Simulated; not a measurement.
**YbTl3 (AuCu3 type): zero-pressure volume and bulk modulus with LDA**

What volume and stiffness does LDA give for YbTl3 (AuCu3 type)?

Computed with an electronic-structure code (DFT LDA, scalar-relativistic, plane waves, PAW, unless a step's input says otherwise).

### 1 The starting structure

The structure is cubic, space group Pm-3m (No. 221). Conventional cell: a = 4.613 Å, b = 4.613 Å, c = 4.613 Å, α = 90.00°, β = 90.00°, γ = 90.00°. Around Yb (site symmetry m-3m) lie 12 Tl at 3.26 Å. Tl (site symmetry 4/mmm) is surrounded by 4 Yb at 3.26 Å and 8 Tl at 3.26 Å.

Structure file:

```cif
data_structure
_symmetry_space_group_name_H-M 'P 1'
_symmetry_Int_Tables_number 1
_cell_length_a 4.6130
_cell_length_b 4.6130
_cell_length_c 4.6130
_cell_angle_alpha 90.000
_cell_angle_beta 90.000
_cell_angle_gamma 90.000
_cell_volume 98.16
loop_
_atom_site_label
_atom_site_type_symbol
_atom_site_fract_x
_atom_site_fract_y
_atom_site_fract_z
_atom_site_occupancy
Yb1 Yb 0.00000 0.00000 0.00000 1
Tl1 Tl 0.00000 0.50000 0.50000 1
Tl2 Tl 0.50000 0.50000 0.00000 1
Tl3 Tl 0.50000 0.00000 0.50000 1
```

An earlier run on this cell at PBE gave 7.27 GPa at 24.541 Å³/atom (6×6×6 mesh), a metal on this mesh. The cell is compressed at this level.

### 2 At the given cell

input.yaml

```yaml
crystal:
  lattice:
    - [4.6130004011, 0.0, 0.0]
    - [0.0, 4.6130004011, 0.0]
    - [0.0, 0.0, 4.6130004011]
  atoms:
    - { symbol: Yb, position: [0.0, 0.0, 0.0] }
    - { symbol: Tl, position: [0.0, 0.5, 0.5] }
    - { symbol: Tl, position: [0.5, 0.5, 0.0] }
    - { symbol: Tl, position: [0.5, 0.0, 0.5] }
basis:
  ecutwfc: 420
  ecutrho_ratio: 4
kpoints:
  mp_grid: { grid: [6, 6, 6] }
hamiltonian:
  xc: lda
scf:
  occupations: { method: gaussian, width: 0.05 }
output:
  forces: true
  stress: true
  eigenvalues: true
```

Command:

```bash
> dft run input.yaml --threads 4 --pin off --max-ram 6144MiB --backend cpu --events-out ev --progress --plain --runs-dir out
```

What it wrote (excerpt; [...] marks lines left out):

```text
Warning: RAYON_NUM_THREADS=4 ignored (pool sized by the plan → 4); use --threads N
[...]
Pseudopotentials: kind: paw
Pseudopotential: Yb, paw, valence charge 24, recommended cutoff 420 eV (normal), Yb.paw
Pseudopotential: Tl, paw, valence charge 13, recommended cutoff 420 eV (normal), Tl.paw
Functional definition: SPW92
[...]
Crystal: 4 atoms, lattice volume = 98.164 Å³
Basis set: ecut = 420 eV, 1935 PW (Γ)
Bands: 38, of which v1, the nominal top of the filled ones, is band 32 counted from 1 (31 counted from 0)
Symmetry: 48 space group operations
Space group: Pm-3m (ITA 221), of the structure as read, at distance tolerance 4.6e-5 Å
k-points: 20 of 216
[...]
SCF iter   1: F=—  HF=-47001.750687 eV  |F-HF|=—  |Δ(HF+E_count)|=         —  Δρ=1.49e-2  dr2=2.23e-1  ethr=1.77e-3  ⟨swp⟩=7.1  Hψ=3127  notcnv=0
[...]
SCF iter   8: F=-47001.721295 eV  HF=-47001.721296 eV  |F-HF|=7.58e-8  |Δ(HF+E_count)|=   5.34e-8  Δρ=3.69e-6  dr2=1.24e-8  ethr=1.59e-10  ⟨swp⟩=6.5  Hψ=3841  notcnv=0
[...]
SCF converged after 8 iterations
Free energy (F): -47001.721295 eV
[...]
E sigma→0 (E₀):  -47001.720086 eV
Entropy (-TS):   -0.002418 eV (-0.605 meV/atom)
Fermi energy:    13.087698 eV
[...]
--- Forces (eV/Å), atoms counted from 1 ---
  atom   1  Yb    -0.00000000     0.00000000    -0.00000000
  atom   2  Tl     0.00000000     0.00000000     0.00000000
  atom   3  Tl     0.00000000     0.00000000     0.00000000
  atom   4  Tl    -0.00000000    -0.00000000     0.00000000
[...]
--- Stress (GPa, compression-positive) ---
        0.713800       0.000000       0.000000
       -0.000000       0.713800       0.000000
        0.000000       0.000000       0.713800
  P = ⅓ Tr σ = 0.7138 GPa (7.138 kbar)
--- Band table (eV; the first three rows and the last of 20) ---
[...]
```

It took 1.5 s on 4 threads of Arm Neoverse V2, shared host; peak memory 0.4 GiB.

In short: volume 24.541 Å³/atom, pressure 0.71 GPa, metallic.

### 3 Stepping to 24.658 Å³/atom

Edit input.yaml of step 2 so:

```diff
@@ -2,5 +2,5 @@
   lattice:
-    - [4.6130004011, 0.0, 0.0]
-    - [0.0, 4.6130004011, 0.0]
-    - [0.0, 0.0, 4.6130004011]
+    - [4.6203060688, 0.0, 0.0]
+    - [0.0, 4.6203060688, 0.0]
+    - [0.0, 0.0, 4.6203060688]
   atoms:
```

Command:

```bash
> dft run input.yaml --threads 4 --pin off --max-ram 6144MiB --backend cpu --events-out ev --progress --plain --runs-dir out
```

What it wrote (excerpt; [...] marks lines left out):

```text
Warning: RAYON_NUM_THREADS=4 ignored (pool sized by the plan → 4); use --threads N
[...]
[... 4 set-up lines as earlier in the session ...]
[...]
Crystal: 4 atoms, lattice volume = 98.631 Å³
Basis set: ecut = 420 eV, 1935 PW (Γ)
Bands: 38, of which v1, the nominal top of the filled ones, is band 32 counted from 1 (31 counted from 0)
[... 2 set-up lines as earlier in the session ...]
k-points: 20 of 216
[...]
SCF iter   1: F=—  HF=-47001.752576 eV  |F-HF|=—  |Δ(HF+E_count)|=         —  Δρ=1.49e-2  dr2=2.24e-1  ethr=1.77e-3  ⟨swp⟩=7.1  Hψ=3150  notcnv=0  defer=1
[...]
SCF iter   8: F=-47001.722984 eV  HF=-47001.722984 eV  |F-HF|=6.50e-8  |Δ(HF+E_count)|=   6.11e-8  Δρ=5.36e-6  dr2=2.49e-8  ethr=1.59e-10  ⟨swp⟩=6.9  Hψ=4063  notcnv=0
[...]
SCF converged after 8 iterations
Free energy (F): -47001.722984 eV
[...]
E sigma→0 (E₀):  -47001.721816 eV
Entropy (-TS):   -0.002336 eV (-0.584 meV/atom)
Fermi energy:    13.009977 eV
[...]
--- Forces (eV/Å), atoms counted from 1 ---
  atom   1  Yb    -0.00000000     0.00000000    -0.00000000
  atom   2  Tl     0.00000000    -0.00000000     0.00000000
  atom   3  Tl     0.00000000     0.00000000     0.00000000
  atom   4  Tl     0.00000000    -0.00000000     0.00000000
[...]
--- Stress (GPa, compression-positive) ---
        0.450327      -0.000000       0.000000
        0.000000       0.450327      -0.000000
        0.000000       0.000000       0.450327
  P = ⅓ Tr σ = 0.4503 GPa (4.503 kbar)
--- Band table (eV; the first three rows and the last of 20) ---
[...]
```

It took 1.4 s on 4 threads of Arm Neoverse V2, shared host; peak memory 0.41 GiB.

This gives: volume 24.658 Å³/atom, pressure 0.45 GPa, a metal on this mesh.

### 4 Stepping to 24.865 Å³/atom

Edit input.yaml of step 3 so:

```diff
@@ -2,5 +2,5 @@
   lattice:
-    - [4.6203060688, 0.0, 0.0]
-    - [0.0, 4.6203060688, 0.0]
-    - [0.0, 0.0, 4.6203060688]
+    - [4.6331941594, 0.0, 0.0]
+    - [0.0, 4.6331941594, 0.0]
+    - [0.0, 0.0, 4.6331941594]
   atoms:
```

Command:

```bash
> dft run input.yaml --threads 4 --pin off --max-ram 6144MiB --backend cpu --events-out ev --progress --plain --runs-dir out
```

What it wrote (excerpt; [...] marks lines left out):

```text
Warning: RAYON_NUM_THREADS=4 ignored (pool sized by the plan → 4); use --threads N
[...]
[... 4 set-up lines as earlier in the session ...]
[...]
Crystal: 4 atoms, lattice volume = 99.458 Å³
Basis set: ecut = 420 eV, 1935 PW (Γ)
Bands: 38, of which v1, the nominal top of the filled ones, is band 32 counted from 1 (31 counted from 0)
[... 2 set-up lines as earlier in the session ...]
k-points: 20 of 216
[...]
SCF iter   1: F=—  HF=-47001.753468 eV  |F-HF|=—  |Δ(HF+E_count)|=         —  Δρ=1.49e-2  dr2=2.24e-1  ethr=1.77e-3  ⟨swp⟩=7.2  Hψ=3106  notcnv=0
[...]
SCF iter   8: F=-47001.724144 eV  HF=-47001.724144 eV  |F-HF|=7.36e-9  |Δ(HF+E_count)|=   4.80e-8  Δρ=4.37e-6  dr2=1.74e-8  ethr=1.08e-10  ⟨swp⟩=5.2  Hψ=2984  notcnv=0
[...]
SCF converged after 8 iterations
Free energy (F): -47001.724144 eV
[...]
E sigma→0 (E₀):  -47001.723047 eV
Entropy (-TS):   -0.002195 eV (-0.549 meV/atom)
Fermi energy:    12.874517 eV
[...]
--- Forces (eV/Å), atoms counted from 1 ---
  atom   1  Yb    -0.00000000     0.00000000     0.00000000
  atom   2  Tl     0.00000000    -0.00000000    -0.00000000
  atom   3  Tl     0.00000000    -0.00000000    -0.00000000
  atom   4  Tl     0.00000000    -0.00000000     0.00000000
[...]
--- Stress (GPa, compression-positive) ---
        0.000690       0.000000       0.000000
        0.000000       0.000690       0.000000
        0.000000       0.000000       0.000690
  P = ⅓ Tr σ = 0.0007 GPa (0.007 kbar)
--- Band table (eV; the first three rows and the last of 20) ---
[...]
```

Wall time 1.5 s (4 threads of Arm Neoverse V2, shared host); peak memory 0.41 GiB.

In short: volume 24.865 Å³/atom, pressure 0.00 GPa, no gap.

### 5 Volume × 0.98 of the new zero

Edit input.yaml of step 4 so:

```diff
@@ -2,5 +2,5 @@
   lattice:
-    - [4.6331941594, 0.0, 0.0]
-    - [0.0, 4.6331941594, 0.0]
-    - [0.0, 0.0, 4.6331941594]
+    - [4.6020979596, 0.0, 0.0]
+    - [0.0, 4.6020979596, 0.0]
+    - [0.0, 0.0, 4.6020979596]
   atoms:
```

Command:

```bash
> dft run input.yaml --threads 4 --pin off --max-ram 6144MiB --backend cpu --events-out ev --progress --plain --runs-dir out
```

What it wrote (excerpt; [...] marks lines left out):

```text
Warning: RAYON_NUM_THREADS=4 ignored (pool sized by the plan → 4); use --threads N
[...]
[... 4 set-up lines as earlier in the session ...]
[...]
Crystal: 4 atoms, lattice volume = 97.469 Å³
Basis set: ecut = 420 eV, 1935 PW (Γ)
Bands: 38, of which v1, the nominal top of the filled ones, is band 32 counted from 1 (31 counted from 0)
[... 2 set-up lines as earlier in the session ...]
k-points: 20 of 216
[...]
SCF iter   1: F=—  HF=-47001.746515 eV  |F-HF|=—  |Δ(HF+E_count)|=         —  Δρ=1.49e-2  dr2=2.23e-1  ethr=1.77e-3  ⟨swp⟩=7.1  Hψ=3143  notcnv=0
[...]
SCF iter   9: F=-47001.717328 eV  HF=-47001.717328 eV  |F-HF|=6.16e-8  |Δ(HF+E_count)|=   4.35e-8  Δρ=6.78e-6  dr2=5.11e-8  ethr=1.59e-10  ⟨swp⟩=10.4  Hψ=4286  notcnv=0
[...]
SCF converged after 9 iterations
Free energy (F): -47001.717328 eV
[...]
E sigma→0 (E₀):  -47001.716059 eV
Entropy (-TS):   -0.002538 eV (-0.635 meV/atom)
Fermi energy:    13.205040 eV
[...]
--- Forces (eV/Å), atoms counted from 1 ---
  atom   1  Yb     0.00000000    -0.00000000    -0.00000000
  atom   2  Tl     0.00000000     0.00000000     0.00000000
  atom   3  Tl     0.00000000    -0.00000000    -0.00000000
  atom   4  Tl     0.00000000    -0.00000000    -0.00000000
[...]
--- Stress (GPa, compression-positive) ---
        1.118430      -0.000000       0.000000
        0.000000       1.118430      -0.000000
        0.000000       0.000000       1.118430
  P = ⅓ Tr σ = 1.1184 GPa (11.184 kbar)
--- Band table (eV; the first three rows and the last of 20) ---
[...]
```

It took 1.5 s on 4 threads of Arm Neoverse V2, shared host; peak memory 0.41 GiB.

In short: volume 24.367 Å³/atom, pressure 1.12 GPa, no gap.

### 6 Volume × 1.02 of the new zero

Edit input.yaml of step 5 so:

```diff
@@ -2,5 +2,5 @@
   lattice:
-    - [4.6020979596, 0.0, 0.0]
-    - [0.0, 4.6020979596, 0.0]
-    - [0.0, 0.0, 4.6020979596]
+    - [4.6638784587, 0.0, 0.0]
+    - [0.0, 4.6638784587, 0.0]
+    - [0.0, 0.0, 4.6638784587]
   atoms:
```

Command:

```bash
> dft run input.yaml --threads 4 --pin off --max-ram 6144MiB --backend cpu --events-out ev --progress --plain --runs-dir out
```

What it wrote (excerpt; [...] marks lines left out):

```text
Warning: RAYON_NUM_THREADS=4 ignored (pool sized by the plan → 4); use --threads N
[...]
[... 4 set-up lines as earlier in the session ...]
[...]
Crystal: 4 atoms, lattice volume = 101.448 Å³
Basis set: ecut = 420 eV, 1935 PW (Γ)
Bands: 38, of which v1, the nominal top of the filled ones, is band 32 counted from 1 (31 counted from 0)
[... 1 set-up line as earlier in the session ...]
Space group: Pm-3m (ITA 221), of the structure as read, at distance tolerance 4.7e-5 Å
k-points: 20 of 216
[...]
SCF iter   1: F=—  HF=-47001.747664 eV  |F-HF|=—  |Δ(HF+E_count)|=         —  Δρ=1.48e-2  dr2=2.25e-1  ethr=1.77e-3  ⟨swp⟩=7.3  Hψ=3113  notcnv=0  defer=2
[...]
SCF iter   8: F=-47001.717849 eV  HF=-47001.717849 eV  |F-HF|=7.84e-9  |Δ(HF+E_count)|=   2.80e-8  Δρ=4.53e-6  dr2=1.99e-8  ethr=9.07e-11  ⟨swp⟩=5.2  Hψ=2918  notcnv=0
[...]
SCF converged after 8 iterations
Free energy (F): -47001.717849 eV
[...]
E sigma→0 (E₀):  -47001.716882 eV
Entropy (-TS):   -0.001934 eV (-0.483 meV/atom)
Fermi energy:    12.559662 eV
[...]
--- Forces (eV/Å), atoms counted from 1 ---
  atom   1  Yb    -0.00000000     0.00000000     0.00000000
  atom   2  Tl     0.00000000     0.00000000     0.00000000
  atom   3  Tl     0.00000000    -0.00000000     0.00000000
  atom   4  Tl     0.00000000    -0.00000000     0.00000000
[...]
--- Stress (GPa, compression-positive) ---
       -0.994108      -0.000000       0.000000
        0.000000      -0.994108       0.000000
        0.000000       0.000000      -0.994108
  P = ⅓ Tr σ = -0.9941 GPa (-9.941 kbar)
--- Band table (eV; the first three rows and the last of 20) ---
[...]
```

Run time: 1.6 s. Hardware: 4 threads of Arm Neoverse V2, shared host; peak memory 0.41 GiB.

Read off: volume 25.362 Å³/atom, pressure -0.99 GPa, a metal on this mesh.

### 7 Volume × 0.96 of the new zero

Edit input.yaml of step 6 so:

```diff
@@ -2,5 +2,5 @@
   lattice:
-    - [4.6638784587, 0.0, 0.0]
-    - [0.0, 4.6638784587, 0.0]
-    - [0.0, 0.0, 4.6638784587]
+    - [4.5705757515, 0.0, 0.0]
+    - [0.0, 4.5705757515, 0.0]
+    - [0.0, 0.0, 4.5705757515]
   atoms:
```

Command:

```bash
> dft run input.yaml --threads 4 --pin off --max-ram 6144MiB --backend cpu --events-out ev --progress --plain --runs-dir out
```

What it wrote (excerpt; [...] marks lines left out):

```text
Warning: RAYON_NUM_THREADS=4 ignored (pool sized by the plan → 4); use --threads N
[...]
[... 4 set-up lines as earlier in the session ...]
[...]
Crystal: 4 atoms, lattice volume = 95.480 Å³
Basis set: ecut = 420 eV, 1863 PW (Γ)
Bands: 38, of which v1, the nominal top of the filled ones, is band 32 counted from 1 (31 counted from 0)
[... 2 set-up lines as earlier in the session ...]
k-points: 20 of 216
[...]
SCF iter   1: F=—  HF=-47001.723891 eV  |F-HF|=—  |Δ(HF+E_count)|=         —  Δρ=1.49e-2  dr2=2.18e-1  ethr=1.77e-3  ⟨swp⟩=6.8  Hψ=3131  notcnv=0
[...]
SCF iter   8: F=-47001.695760 eV  HF=-47001.695760 eV  |F-HF|=6.01e-9  |Δ(HF+E_count)|=   1.98e-8  Δρ=4.27e-6  dr2=1.46e-8  ethr=1.59e-10  ⟨swp⟩=8.3  Hψ=3742  notcnv=0
[...]
SCF converged after 8 iterations
Free energy (F): -47001.695760 eV
[...]
E sigma→0 (E₀):  -47001.694363 eV
Entropy (-TS):   -0.002793 eV (-0.698 meV/atom)
Fermi energy:    13.553511 eV
[...]
--- Forces (eV/Å), atoms counted from 1 ---
  atom   1  Yb    -0.00000000     0.00000000     0.00000000
  atom   2  Tl     0.00000000     0.00000000    -0.00000000
  atom   3  Tl     0.00000000     0.00000000    -0.00000000
  atom   4  Tl     0.00000000    -0.00000000     0.00000000
[...]
--- Stress (GPa, compression-positive) ---
        2.376648       0.000000       0.000000
       -0.000000       2.376648      -0.000000
       -0.000000       0.000000       2.376648
  P = ⅓ Tr σ = 2.3766 GPa (23.766 kbar)
--- Band table (eV; the first three rows and the last of 20) ---
[...]
```

Wall time 1.4 s (4 threads of Arm Neoverse V2, shared host); peak memory 0.4 GiB.

Read off: volume 23.870 Å³/atom, pressure 2.38 GPa, no gap.

### 8 Volume × 1.04 of the new zero

Edit input.yaml of step 7 so:

```diff
@@ -2,5 +2,5 @@
   lattice:
-    - [4.5705757515, 0.0, 0.0]
-    - [0.0, 4.5705757515, 0.0]
-    - [0.0, 0.0, 4.5705757515]
+    - [4.6941642323, 0.0, 0.0]
+    - [0.0, 4.6941642323, 0.0]
+    - [0.0, 0.0, 4.6941642323]
   atoms:
```

Command:

```bash
> dft run input.yaml --threads 4 --pin off --max-ram 6144MiB --backend cpu --events-out ev --progress --plain --runs-dir out
```

What it wrote (excerpt; [...] marks lines left out):

```text
Warning: RAYON_NUM_THREADS=4 ignored (pool sized by the plan → 4); use --threads N
[...]
[... 4 set-up lines as earlier in the session ...]
[...]
Crystal: 4 atoms, lattice volume = 103.437 Å³
Basis set: ecut = 420 eV, 2007 PW (Γ)
Bands: 38, of which v1, the nominal top of the filled ones, is band 32 counted from 1 (31 counted from 0)
[... 2 set-up lines as earlier in the session ...]
k-points: 20 of 216
[...]
SCF iter   1: F=—  HF=-47001.729747 eV  |F-HF|=—  |Δ(HF+E_count)|=         —  Δρ=1.47e-2  dr2=2.27e-1  ethr=1.77e-3  ⟨swp⟩=7.2  Hψ=3084  notcnv=0  defer=1
[...]
SCF iter   8: F=-47001.699932 eV  HF=-47001.699932 eV  |F-HF|=5.03e-9  |Δ(HF+E_count)|=   2.53e-8  Δρ=1.66e-6  dr2=3.14e-9  ethr=1.59e-10  ⟨swp⟩=8.3  Hψ=3690  notcnv=0
[...]
SCF converged after 8 iterations
Free energy (F): -47001.699932 eV
[...]
E sigma→0 (E₀):  -47001.699008 eV
Entropy (-TS):   -0.001849 eV (-0.462 meV/atom)
Fermi energy:    12.258629 eV
[...]
--- Forces (eV/Å), atoms counted from 1 ---
  atom   1  Yb    -0.00000000     0.00000000    -0.00000000
  atom   2  Tl     0.00000000     0.00000000     0.00000000
  atom   3  Tl     0.00000000     0.00000000     0.00000000
  atom   4  Tl    -0.00000000    -0.00000000     0.00000000
[...]
--- Stress (GPa, compression-positive) ---
       -1.876225       0.000000       0.000000
       -0.000000      -1.876225       0.000000
        0.000000       0.000000      -1.876225
  P = ⅓ Tr σ = -1.8762 GPa (-18.762 kbar)
--- Band table (eV; the first three rows and the last of 20) ---
[...]
```

Run time: 1.5 s. Hardware: 4 threads of Arm Neoverse V2, shared host; peak memory 0.41 GiB.

This gives: volume 25.859 Å³/atom, pressure -1.88 GPa, metallic.

### 9 Energy and pressure against volume

Energies have the smearing extrapolated to zero and count from the lowest point.

```tsv
volume (Å³/atom)	energy (meV/atom)	pressure (GPa)
23.870	7.17	2.38
24.367	1.75	1.12
24.865	0.00	0.00
25.362	1.54	-0.99
25.859	6.01	-1.88
```

volume (Å³/atom), energy (meV/atom) and a bar:
```
    23.87        7.2 ##############################
    24.37        1.7 #######
    24.86        0.0 
    25.36        1.5 ######
    25.86        6.0 #########################
```

### 10 Outcome

```
       quantity           value
             V0  24.871 Å³/atom
             B0          53 GPa
gap on the mesh    none (metal)
    time in all            10 s
```

In words: LDA puts the minimum at 24.87 Å³/atom, +1.3 % from the cell given, which stood at 7.3 GPa under PBE, with a bulk modulus of 53 GPa. The PAW datasets were made for PBE. Spin–orbit coupling is left out, though the cell holds Tl; in elements this heavy it can shift levels and gaps by tenths of an eV. Spin polarisation wasn't allowed in this run. No U acts on the 4f shell, so its levels can lie too near the Fermi level.
